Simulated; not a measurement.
Input

```yaml
crystal:
  lattice:
    - [2.2128990555, 0.0, 0.0]
    - [0.0, 2.2128990555, 0.0]
    - [0.0, 0.0, 2.2128990555]
  atoms:
    - { symbol: Mn, position: [0.0, 0.0, 0.0], spin: 0.597 }
hamiltonian:
  xc: rpbe
  pseudopotentials:
    kind: paw
    paw:
      Mn: "pseudopotentials/Mn.paw"
basis:
  ecutwfc: 420
  fft_grid_basis: typed
kpoints:
  mp_grid: { grid: [15, 15, 15], shift: [0, 0, 0] }
magnetization:
  spin_polarized: true
scf:
  occupations: { method: fermi_dirac, width: 0.05 }
  lower_state_search: "off"
output:
  stress: true
```

Output

```
Engine: dft, aarch64-unknown-linux-gnu
Pseudopotentials: kind: paw
Pseudopotential: Mn, paw, valence charge 15, recommended cutoff 420 eV (normal) 
Functional definition: RPBE
  parameter kappa = 0.804
  parameter beta = 0.06672455060314922
  exchange = rpbe_x(kappa = kappa, mu = beta*pi^2/3)
  correlation = pbe_c(beta = beta)
Crystal: 1 atoms, lattice volume = 10.836 Å³
Basis set: ecut = 420 eV, 203 PW (Γ)
Bands: 12, of which v1, the nominal top of the filled ones, is band 8 counted from 1 (7 counted from 0)
Symmetry: 48 space group operations
Space group: Pm-3m (ITA 221), of the structure as read, at distance tolerance 2.2e-5 Å
Magnetic group: BNS 221.92 (UNI 1594), of the structure as read, at distance tolerance 2.2e-5 Å
k-points: 120 of 3375
Non-local potential: Mn, projectors of the file, l = 0: 3, l = 1: 2, l = 2: 3, l = 3: 1
PAW form: soft (Blöchl's): semilocal exchange-correlation on the pseudo side does not see the compensation charge
PAW frozen core: Mn, regenerated for the run's functional, and the local potential with it (the file was generated under x = pbe(κ = 0.804, μ = 0.2195149727645171), c = pbe(β = 0.06672455060314922))
PAW one-centre angular grid: Mn, 590 points (default); XC on 64 Gauss nodes
Initial density: superposition of atomic densities (chi_scale 0.1, normalization cell)
Starting moments: Σ|m| = 0.597 μB on 1 of 1 site
Initial wavefunctions: pseudopotential atomic-orbital guess
Functional: x = rpbe, c = pbe(β = 0.06672455060314922)
iter 1 solved again at ethr=1.66e-3 eV; its pass at ethr=3.10e-3 eV (dr2=2.49e-1 eV) is discarded
SCF iter   1: F=—  HF=-3902.426711 eV  |F-HF|=—  |Δ(HF+E_count)|=         —  Δρ=4.82e-2 (↑4.82e-2 ↓3.37e-2)  dr2=2.49e-1  dr2_m=3.41e-2  M=0.411 μB ∫|m|=0.412 μB  β_m=0.30  ethr=1.66e-3  ⟨swp⟩=1.0  Hψ=18302  notcnv=0
SCF iter   2: F=—  HF=-3902.378051 eV  |F-HF|=—  |Δ(HF+E_count)|=   4.87e-2  Δρ=2.75e-2 (↑2.75e-2 ↓2.36e-2)  dr2=6.27e-2  dr2_m=1.93e-2  M=0.398 μB ∫|m|=0.402 μB  β_m=0.30  ethr=1.66e-3  ⟨swp⟩=2.2  Hψ=4057  notcnv=0
SCF iter   3: F=—  HF=-3902.373539 eV  |F-HF|=—  |Δ(HF+E_count)|=   4.51e-3  Δρ=1.57e-2 (↑1.20e-2 ↓1.57e-2)  dr2=8.75e-3  dr2_m=1.11e-2  M=0.389 μB ∫|m|=0.394 μB  β_m=0.30  ethr=4.18e-4  ⟨swp⟩=2.3  Hψ=5039  notcnv=0  defer=10
SCF iter   4: F=—  HF=-3902.379686 eV  |F-HF|=—  |Δ(HF+E_count)|=   6.15e-3  Δρ=9.11e-3 (↑7.91e-3 ↓9.11e-3)  dr2=1.54e-4  dr2_m=7.11e-3  M=0.379 μB ∫|m|=0.385 μB  β_m=0.30  ethr=5.83e-5  ⟨swp⟩=2.0  Hψ=6004  notcnv=0  defer=13
SCF iter   5: F=—  HF=-3902.381553 eV  |F-HF|=—  |Δ(HF+E_count)|=   1.87e-3  Δρ=7.31e-3 (↑6.45e-3 ↓7.31e-3)  dr2=8.58e-5  dr2_m=4.66e-3  M=0.371 μB ∫|m|=0.378 μB  β_m=0.30  ethr=1.03e-6  ⟨swp⟩=2.5  Hψ=4433  notcnv=0  defer=13
SCF iter   6: F=—  HF=-3902.382679 eV  |F-HF|=—  |Δ(HF+E_count)|=   1.13e-3  Δρ=5.77e-3 (↑5.47e-3 ↓5.77e-3)  dr2=9.56e-6  dr2_m=3.14e-3  M=0.363 μB ∫|m|=0.371 μB  β_m=0.30  ethr=5.72e-7  ⟨swp⟩=2.2  Hψ=4537  notcnv=0  defer=13
SCF iter   7: F=—  HF=-3902.383216 eV  |F-HF|=—  |Δ(HF+E_count)|=   5.38e-4  Δρ=4.76e-3 (↑4.56e-3 ↓4.76e-3)  dr2=5.55e-6  dr2_m=2.15e-3  M=0.357 μB ∫|m|=0.365 μB  β_m=0.30  ethr=6.37e-8  ⟨swp⟩=2.0  Hψ=4706  notcnv=0  defer=13
SCF iter   8: F=—  HF=-3902.383544 eV  |F-HF|=—  |Δ(HF+E_count)|=   3.28e-4  Δρ=3.94e-3 (↑3.90e-3 ↓3.94e-3)  dr2=2.40e-7  dr2_m=1.52e-3  M=0.351 μB ∫|m|=0.360 μB  β_m=0.30  ethr=3.70e-8  ⟨swp⟩=2.0  Hψ=4580  notcnv=0  defer=13
Mixer restart at iter 8: flushing history
spin-set hold released at iteration 8 (site moments contracting): the magnetisation degrees of freedom join the quasi-Newton model from the next iteration; the mixer history was flushed
SCF iter   9: F=—  HF=-3902.383750 eV  |F-HF|=—  |Δ(HF+E_count)|=   2.06e-4  Δρ=3.34e-3 (↑3.33e-3 ↓3.34e-3)  dr2=1.57e-8  dr2_m=1.10e-3  M=0.346 μB ∫|m|=0.355 μB  β_m=0.39  ethr=6.67e-10  ⟨swp⟩=4.4  Hψ=9535  notcnv=0
SCF iter  10: F=—  HF=-3902.384135 eV  |F-HF|=—  |Δ(HF+E_count)|=   3.85e-4  Δρ=1.77e-3 (↑1.69e-3 ↓1.77e-3)  dr2=6.22e-7  dr2_m=2.97e-4  M=0.327 μB ∫|m|=0.336 μB  β_m=0.82  ethr=1.05e-10  ⟨swp⟩=5.1  Hψ=10781  notcnv=0
SCF iter  11: F=—  HF=-3902.384365 eV  |F-HF|=—  |Δ(HF+E_count)|=   2.30e-4  Δρ=9.76e-4 (↑9.76e-4 ↓2.99e-4)  dr2=4.96e-5  dr2_m=3.39e-5  M=0.295 μB ∫|m|=0.303 μB  β_m=0.86  ethr=1.05e-10  ⟨swp⟩=3.6  Hψ=7312  notcnv=0  defer=15
SCF iter  12: F=—  HF=-3902.384470 eV  |F-HF|=—  |Δ(HF+E_count)|=   1.05e-4  Δρ=1.22e-3 (↑6.94e-4 ↓1.22e-3)  dr2=2.43e-4  dr2_m=1.15e-5  M=0.285 μB ∫|m|=0.292 μB  β_m=0.50  ethr=1.05e-10  ⟨swp⟩=4.2  Hψ=8620  notcnv=0  defer=15  recentre
SCF iter  13: F=—  HF=-3902.384430 eV  |F-HF|=—  |Δ(HF+E_count)|=   3.99e-5  Δρ=2.52e-4 (↑2.52e-4 ↓1.41e-4)  dr2=3.41e-7  dr2_m=3.68e-6  M=0.272 μB ∫|m|=0.280 μB  β_m=0.81  ethr=1.05e-10  ⟨swp⟩=3.9  Hψ=7555  notcnv=0  defer=15
SCF iter  14: F=—  HF=-3902.384444 eV  |F-HF|=—  |Δ(HF+E_count)|=   1.42e-5  Δρ=8.54e-5 (↑8.54e-5 ↓4.40e-5)  dr2=8.37e-8  dr2_m=4.04e-7  M=0.263 μB ∫|m|=0.269 μB  β_m=0.91  ethr=1.05e-10  ⟨swp⟩=1.9  Hψ=11455  notcnv=0
iter 15 did not close the SCF: its close was put off for a magnetic moment that had not settled (scf_convergence_deferred on its scf_iter line)
SCF iter  15: F=-3902.384446 eV  HF=-3902.384446 eV  |F-HF|=3.27e-9  |Δ(HF+E_count)|=   1.38e-6  Δρ=6.93e-6 (↑6.14e-6 ↓6.93e-6)  dr2=1.15e-10  dr2_m=4.22e-9  M=0.258 μB ∫|m|=0.265 μB  β_m=0.95  ethr=1.05e-10  ⟨swp⟩=4.1  Hψ=9231  notcnv=0
SCF iter  16: F=-3902.384446 eV  HF=-3902.384446 eV  |F-HF|=9.23e-11  |Δ(HF+E_count)|=   9.68e-9  Δρ=8.33e-7 (↑7.85e-7 ↓8.33e-7)  dr2=1.74e-11  dr2_m=5.82e-11  M=0.258 μB ∫|m|=0.265 μB  ethr=1.00e-12  ⟨swp⟩=1.0  Hψ=9064  notcnv=0
SCF 1 converged in 16 iterations: F = -3902.384446 eV  dr2 = 1.74e-11
SCF converged after 16 iterations
Magnetization: 0.2580 μB (7.6290 up, 7.3710 down)
Absolute magnetization: 0.2645 μB (∫|ρ↑−ρ↓|, with the PAW one-centre terms)
Spin contamination: 0.0015 ħ² per cell (⟨S²⟩ above its minimum at these occupations)
Per-site moments (μB) at R_I (Å): [(0.24690218506223496, 0.9128208603937499)]
Free energy (F): -3902.384446 eV
Harris-Foulkes:  -3902.384446 eV  (|F-HF|=9.23e-11)
Internal energy: -3902.371440 eV  (E = F + TS)
E sigma→0 (E₀):  -3902.377943 eV
Entropy (-TS):   -0.013006 eV (-13.006 meV/atom)
Fermi energy:    20.644196 eV
--- Per-component energies (eV) ---
  E_band       = -157.331876
  E_kinetic    = 312.448712
  E_local      = -1651.316937  (includes V_loc(G=0)·N_el)
  E_nonlocal   = 239.483162
  E_hartree    = 694.189146
  E_xc         = -116.019391
  E_vxc        = -148.547198  (∫ρ·V_xc dr)
  E_paw        = -1304.053375  (= ΣΔE_a)
  E_vpaw       = -297.777675  (= ΣTr[D̂ρ^β])
  E_aug_tail   = -0.000009  (compensation charges beyond the density's cutoff)
  E_ewald      = -2077.053060
  E_core_change = -0.049688  (= ΣΔE_core)
  E_smearing   = -0.013006  (= −TS)
  E_closure    = -0.000000  (closes the sum)
  Σ components = -3902.384446   (vs F -3902.384446, Δ=0.00e0)
--- Stress (GPa, compression-positive) ---
       29.993724       0.000000       0.000000
        0.000000      29.993724       0.000000
        0.000000      -0.000000      29.993724
  P = ⅓ Tr σ = 29.9937 GPa (299.937 kbar)
```

The RPBE equation of state behind this needed 2.6 s on 2 threads of Arm Neoverse V1. The host was shared, and the program was a development build.
